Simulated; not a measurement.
## VGa₂N₂ (P-3m1) at 2 levels of theory

One geometry, relaxed with PBE; plane waves with PAW potentials, scalar-relativistic. Collinear spin, ending at 0.8 μB a primitive cell. Gaps are the least over mesh and band path; pressure is positive in compression.

```
V Ga N
1.0
     2.92946    0.00000    0.00000
    -1.46473    2.53698    0.00000
     0.00000    0.00000    8.41290
V Ga N
1 2 2
Direct
  0.00000 0.00000 0.00000
  0.33333 0.66667 0.68208
  0.66667 0.33333 0.31792
  0.33333 0.66667 0.13899
  0.66667 0.33333 0.86101
```

| level | cutoff (eV) | k mesh | gap (eV) | pressure (GPa) | largest moment (μB) |
| --- | --- | --- | --- | --- | --- |
| PBE | 420 | 12×12×4 | 0 | 0.0 | 0.65 |

Task: What comes out on the same cell with r2SCAN?

Result:
```
 level  cutoff (eV)   k mesh  gap (eV)  pressure (GPa)  largest moment (μB)
r2SCAN          500  12×12×4         0            -2.9                 0.91
```

The state reached may not be the lowest one. Moments started parallel, and an antiferromagnetic order may lie lower. The cell holds layers, chains or molecules and no dispersion correction was added, so their binding is poorly described.

The structure comes from a generated guess; another structure or a mixture of phases may lie lower.

Cost: 4 of the runs behind this (inputs of 5 atoms) took 14 to 82 s of wall time each, on one thread of Intel Xeon 6975P-C (Granite Rapids). Of these: PBE cell relaxation (2 runs), 14 to 80 s each; r2SCAN single point, 82 s. Each time covers all that its run computed. The hosts were shared, and the program was a development build.
